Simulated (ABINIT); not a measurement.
# CrB2 (Fm-3m) in ABINIT: further runs

One crystal, CrB2, is run at these levels: PBEsol+U, PBE+U; tasks: phonons, single point.

Program: ABINIT 10.8.3 (patched build). These are calculated values, not measurements. Logs are shortened: lines on timing, memory, paths and dates and some standing lists are left out, and cuts for length are marked. The log counts tension as positive stress, the text compression.

### 1 The undisturbed crystal

The structure is cubic, space group Fm-3m (No. 225). The conventional cell has a = 4.818 Å, b = 4.818 Å, c = 4.818 Å, α = 90.00°, β = 90.00°, γ = 90.00°. Cr (site symmetry m-3m) is surrounded by 8 B at 2.09 Å. Around B (site symmetry -43m) lie 4 Cr at 2.09 Å.

The cell was built by a generator and needn't be a form met in nature.

### 2 Phonons, PBEsol+U, collinear spin, ferromagnetic start (cell relaxed at zero pressure by an earlier run)

Contents of run.abi:

```
# Datasets
ndtset 2

# Pseudopotentials
pp_dirpath "./"
pseudos "Cr.GGA_PBE-JTH.xml, B.GGA_PBE-JTH.xml"

# Structure
acell 3*1.0
rprim
     0.0000000000     4.6553629280     4.6553629280
     4.6553629280     0.0000000000     4.6553629280
     4.6553629280     4.6553629280     0.0000000000
ntypat 2
znucl 24 5
natom 3
typat 1 2 2
chkprim 0
chksymtnons 0
tolsym 1.0e-6
xred
            0.0            0.0            0.0
            1/4            1/4            1/4
            3/4            3/4            3/4

# Plane-wave basis
ecut 23.0
pawecutdg 45.0
pawxcdev 0
ecutsm 0.5

# k points
ngkpt 6 6 6
nshiftk 4
shiftk
     0.5000000000     0.5000000000     0.5000000000
     0.5000000000     0.0000000000     0.0000000000
     0.0000000000     0.5000000000     0.0000000000
     0.0000000000     0.0000000000     0.5000000000

# Exchange and correlation
ixc -116133

# Bands and occupations
nband 19
occopt 3
tsmear 0.05 eV

# Spin
nsppol 2
spinat
     0.0000000000     0.0000000000     3.0000000000
     0.0000000000     0.0000000000     0.0000000000
     0.0000000000     0.0000000000     0.0000000000

# DFT+U
usepawu 1
lpawu 2 -1
upawu 5.3 0.0 eV
jpawu 0.0 0.0 eV

# SCF cycle
nstep 80

# Output
prteig 0
prtebands 0
prtwf 0
prtden 0
prtpot 0

# Dataset 1: ground state
kptopt1 1
tolvrs1 1.0e-11
prtwf1 1
tolwfr1 1.0e-14
nbdbuf1 4
nline1 6

# Dataset 2: response at q = 0 to atomic displacements
rfphon2 1
rfatpol2 1 3
rfdir2 1 1 1
getwfk2 1
kptopt2 2
nqpt2 1
qpt2 0.0 0.0 0.0
tolvrs2 1.0e-8
```

Contents of mrgddb.in:

```
merged_DDB
CrB2
2
runo_DS1_DDB
runo_DS2_DDB
```

Contents of anaddb.abi:

```
ddb_filepath "merged_DDB"
output_file "anaddb.abo"
outdata_prefix "ana"
asr 1
chneut 0
dipdip 0
dieflag 0
enunit 0
eivec 1
nph1l 1
qph1l 0.0 0.0 0.0 1.0
```

Potentials or basis: JTH PAW PBE v2.0.

Command:

```console
> abinit run.abi > log 2>&1
> mrgddb < mrgddb.in > mrgddb.log 2>&1
> anaddb anaddb.abi > anaddb.log 2>&1
```

run.abo:

```text
.Version 10.8.3 of ABINIT
 DATASET    1 : space group Fm -3 m (#225); Bravais cF (face-center cubic)
================================================================================
 Values of the parameters that define the memory need for DATASET  1.
     intxc =       0    ionmov =       0      iscf =      17    lmnmax =      18
     lnmax =       6     mgfft =      30  mpssoang =       3    mqgrid =    3001
     natom =       3  nloc_mem =       2    nspden =       2   nspinor =       1
    nsppol =       2      nsym =      48    n1xccc =       1    ntypat =       2
    occopt =       3   xclevel =       2
       mpw =        1074          nfft =       27000          nkpt =          28
 PAW method is used; the additional fine FFT grid is defined by:
   mgfftf=        40    nfftf =     64000
================================================================================
================================================================================

 DATASET    2 : space group Fm -3 m (#225); Bravais cF (face-center cubic)
================================================================================
 Values of the parameters that define the memory need for DATASET  2 (RF).
     intxc =       0      iscf =       7    lmnmax =      18     lnmax =       6
     mgfft =      30  mpssoang =       3    mqgrid =    3001     natom =       3
  nloc_mem =       2    nspden =       2   nspinor =       1    nsppol =       2
      nsym =      48    n1xccc =       1    ntypat =       2    occopt =       3
   xclevel =       2
      nfft =       27000          nkpt =         432
================================================================================
================================================================================

--------------------------------------------------------------------------------
------------- Echo of variables that govern the present computation ------------
--------------------------------------------------------------------------------
 -outvars: echo values of preprocessed input variables --------
            acell      1.0000000000E+00  1.0000000000E+00  1.0000000000E+00 Bohr
              amu      5.19961000E+01  1.08110000E+01
          chkprim           0
      chksymtnons           0
             ecut      2.30000000E+01 Hartree
           ecutsm      5.00000000E-01 Hartree
           getwfk1          0
           getwfk2          1
             iscf1         17
             iscf2          7
              ixc     -116133
           jdtset        1    2
                       outvar_i_n : Printing only first  50 k-points.
           kptopt1          1
           kptopt2          2
         kptrlatt        6   -6    6     -6    6    6     -6   -6    6
          kptrlen      5.58643551E+01
            lpawu           2      -1
            natom           3
            nband1         19
            nband2         19
           nbdbuf1          4
           nbdbuf2          2
           ndtset           2
            ngfft          30      30      30
          ngfftdg          40      40      40
             nkpt1         28
             nkpt2        432
            nline1          6
            nline2          4
             nqpt1          0
             nqpt2          1
           nspden           2
           nsppol           2
            nstep          80
             nsym          48
           ntypat           2
                       prtocc : prtvol=0, do not print more k-points.
                       1.000000  1.000000  1.000000  1.000000  1.000000  1.000000
                       1.000000  1.000000  1.000000  1.000000  0.000000  0.000000
                       0.000000  0.000000  0.000000  0.000000  0.000000  0.000000
                       0.000000
                       1.000000  1.000000  1.000000  1.000000  1.000000  1.000000
                       1.000000  1.000000  1.000000  1.000000  0.000000  0.000000
                       0.000000  0.000000  0.000000  0.000000  0.000000  0.000000
                       0.000000
                       1.000000  1.000000  1.000000  1.000000  1.000000  1.000000
                       1.000000  1.000000  1.000000  1.000000  0.000000  0.000000
                       0.000000  0.000000  0.000000  0.000000  0.000000  0.000000
                       0.000000
                       1.000000  1.000000  1.000000  1.000000  1.000000  1.000000
[... 614 lines left out ...]
 ------------------------------------------------------------------------------------------------------------
 Radius=ratsph(iatom), smearing ratsm=  0.0000. Diff(up-dn)=approximate z local magnetic moment.
    Atom    Radius    up_density   dn_density  Total(up+dn)  Diff(up-dn)
    1 Cr   2.10818    -0.000001    -0.000001     -0.000002     0.000000
    2  B   1.70617    -0.000000     0.000000      0.000000    -0.000001
    3  B   1.70617    -0.000000     0.000000      0.000000    -0.000001
 ------------------------------------------------------------------------------------------------------------
  Sum:                -0.000001    -0.000000     -0.000001    -0.000001
 Total magnetization (from the atomic spheres):               -0.000001
 Total magnetization (exact up - dn):                         -0.000000

================================================================================

 ----iterations are completed or convergence reached----

 Mean square residual over all n,k,spin=   87.750E-16; max=  12.444E-13

 2DEtotal=    0.6524887068E+01 Ha. Also 2DEtotal=    0.177551222228E+03 eV
    (2DErelax=   -1.1723934542E+03 Ha. 2DEnonrelax=    1.1789183413E+03 Ha)
    (  non-var. 2DEtotal :    6.5247994528E+00 Ha)

--------------------------------------------------------------------------------
 Perturbation wavevector (in red.coord.)   0.000000  0.000000  0.000000
 Perturbation : displacement of atom   2   along direction   1
 Found     2 symmetries that leave the perturbation invariant.
 symkpt : the number of k-points, thanks to the symmetries,
 is reduced to   234 .

--------------------------------------------------------------------------------

--------------------------------------------------------------------------------

 dfpt_looppert : total number of electrons, from k and k+q
  fully or partially occupied states are    2.000000E+01 and    2.000000E+01.
 Initialisation of the first-order wave-functions :
  ireadwf=   0

--- !BeginCycle
iteration_state: {dtset: 2, }
solver: {iscf: 7, nstep: 80, nline: 4, wfoptalg: 10, }
tolerances: {tolvrs: 1.00E-08, }
...

     iter   2DEtotal(Ha)        deltaE(Ha) residm    vres2    difmagsph maxmagsph
-ETOT  1   14.712774802008     -6.086E+01 6.367E-01 1.224E+05 5.704E-05 5.704E-05
 ETOT  2   2.8518196527904     -1.186E+01 3.454E-02 8.806E+03 9.456E-05 3.752E-05
 ETOT  3   1.9608499416514     -8.910E-01 2.893E-03 3.786E+01 1.301E-04 9.255E-05
 ETOT  4   1.9531829848831     -7.667E-03 2.459E-04 1.554E+00 3.438E-04 2.512E-04
 ETOT  5   1.9520980670591     -1.085E-03 2.177E-05 1.186E-01 9.441E-04 6.928E-04
 ETOT  6   1.9519014587769     -1.966E-04 1.811E-06 7.307E-02 2.790E-03 2.097E-03
 ETOT  7   1.9518704285728     -3.103E-05 3.732E-07 1.889E-02 3.233E-03 1.136E-03
 ETOT  8   1.9518534806272     -1.695E-05 1.149E-07 8.025E-04 1.322E-03 1.862E-04
 ETOT  9   1.9518530127135     -4.679E-07 1.306E-08 1.341E-04 2.639E-04 7.771E-05
 ETOT 10   1.9518529843903     -2.832E-08 8.546E-10 1.062E-05 5.228E-05 2.543E-05
 ETOT 11   1.9518529818670     -2.523E-09 1.885E-10 4.350E-07 2.206E-05 3.371E-06
 ETOT 12   1.9518529817539     -1.132E-10 7.876E-12 1.331E-07 3.407E-06 1.264E-07
 ETOT 13   1.9518529817012     -5.262E-11 1.856E-12 1.099E-08 4.577E-07 4.215E-07
 ETOT 14   1.9518529816946     -6.636E-12 5.685E-14 1.406E-09 2.530E-07 1.928E-07

 At SCF step   14       vres2   =  1.41E-09 < tolvrs=  1.00E-08 =>converged.
 Integrated electronic and magnetization densities in atomic spheres:
 ------------------------------------------------------------------------------------------------------------
 Radius=ratsph(iatom), smearing ratsm=  0.0000. Diff(up-dn)=approximate z local magnetic moment.
    Atom    Radius    up_density   dn_density  Total(up+dn)  Diff(up-dn)
    1 Cr   2.10818    -0.000000    -0.000000     -0.000000     0.000000
    2  B   1.70617     0.000000     0.000000      0.000000     0.000000
    3  B   1.70617     0.000000     0.000000      0.000000     0.000000
 ------------------------------------------------------------------------------------------------------------
  Sum:                 0.000000    -0.000000      0.000000     0.000000
 Total magnetization (from the atomic spheres):                0.000000
 Total magnetization (exact up - dn):                          0.000000

================================================================================

 ----iterations are completed or convergence reached----

 Mean square residual over all n,k,spin=   26.509E-16; max=  56.849E-15

 2DEtotal=    0.1951852982E+01 Ha. Also 2DEtotal=    0.531126253803E+02 eV
    (2DErelax=   -7.3618175575E+01 Ha. 2DEnonrelax=    7.5570028557E+01 Ha)
    (  non-var. 2DEtotal :    1.9518481247E+00 Ha)

================================================================================

 ---- first-order wavefunction calculations are completed ----

 ==> Compute Derivative Database <==

  Dynamical matrix, in cartesian coordinates,
   if specified in the inputs, asr has been imposed
     j1       j2             matrix element
  dir pert dir pert     real part    imaginary part

   1    1   1    1         0.1539778349        -0.0000000000
   1    1   1    2        -0.0769889175        -0.0000000000
   1    1   1    3        -0.0769889175         0.0000000000

   2    1   2    1         0.1539778349        -0.0000000000
   2    1   2    2        -0.0769889175         0.0000000000
   2    1   2    3        -0.0769889175        -0.0000000000
[... 25 lines left out ...]
   3    3   3    1        -0.0769888625        -0.0000000000
   3    3   3    2         0.0318807039         0.0000000000
   3    3   3    3         0.0451081586         0.0000000000

  Phonon wavevector (reduced coordinates) :  0.00000  0.00000  0.00000
 Phonon energies in Hartree :
   0.000000E+00  0.000000E+00  0.000000E+00  8.192664E-04  8.192664E-04
   8.192664E-04  2.351841E-03  2.351841E-03  2.351841E-03
 Phonon frequencies in cm-1    :
   0.000000E+00  0.000000E+00  0.000000E+00  1.798082E+02  1.798082E+02
   1.798082E+02  5.161694E+02  5.161694E+02  5.161694E+02

== END DATASET(S) ==============================================================
================================================================================

 -outvars: echo values of variables after computation  --------
            acell      1.0000000000E+00  1.0000000000E+00  1.0000000000E+00 Bohr
           etotal1    -9.2793803026E+01
           etotal2     1.9518529817E+00
            fcart1    -0.0000000000E+00 -0.0000000000E+00 -0.0000000000E+00
                      -0.0000000000E+00 -0.0000000000E+00 -0.0000000000E+00
                      -0.0000000000E+00 -0.0000000000E+00 -0.0000000000E+00
            fcart2     0.0000000000E+00  0.0000000000E+00  0.0000000000E+00
                       0.0000000000E+00  0.0000000000E+00  0.0000000000E+00
                       0.0000000000E+00  0.0000000000E+00  0.0000000000E+00
            rprim      0.0000000000E+00  4.6553629280E+00  4.6553629280E+00
                       4.6553629280E+00  0.0000000000E+00  4.6553629280E+00
                       4.6553629280E+00  4.6553629280E+00  0.0000000000E+00
           strten1     2.0129087139E-06  2.0129087139E-06  2.0129087139E-06
                       0.0000000000E+00  0.0000000000E+00  0.0000000000E+00
           strten2     0.0000000000E+00  0.0000000000E+00  0.0000000000E+00
                       0.0000000000E+00  0.0000000000E+00  0.0000000000E+00
           xangst      0.0000000000E+00  0.0000000000E+00  0.0000000000E+00
                       1.2317559842E+00  1.2317559842E+00  1.2317559842E+00
                       3.6952679525E+00  3.6952679525E+00  3.6952679525E+00
             xred      0.0000000000E+00  0.0000000000E+00  0.0000000000E+00
                       2.5000000000E-01  2.5000000000E-01  2.5000000000E-01
                       7.5000000000E-01  7.5000000000E-01  7.5000000000E-01
 Calculation completed.
```

Wall time 15 min (1 thread of Arm Neoverse V2, shared host); peak memory 1.2 GiB.

The run converged, but a check on its numbers failed (symmetry, net force, bounds or a known fault of this set-up), so they aren't taken as properties of the crystal.

Caveat: this build's response of antiparallel moments under this functional is unreliable and isn't listed; a cell with one magnetic atom can't hold antiferromagnetic order, which such compounds often take; the U is typed as a test and isn't derived for this compound.

(Part 1 of 2 ends here.)
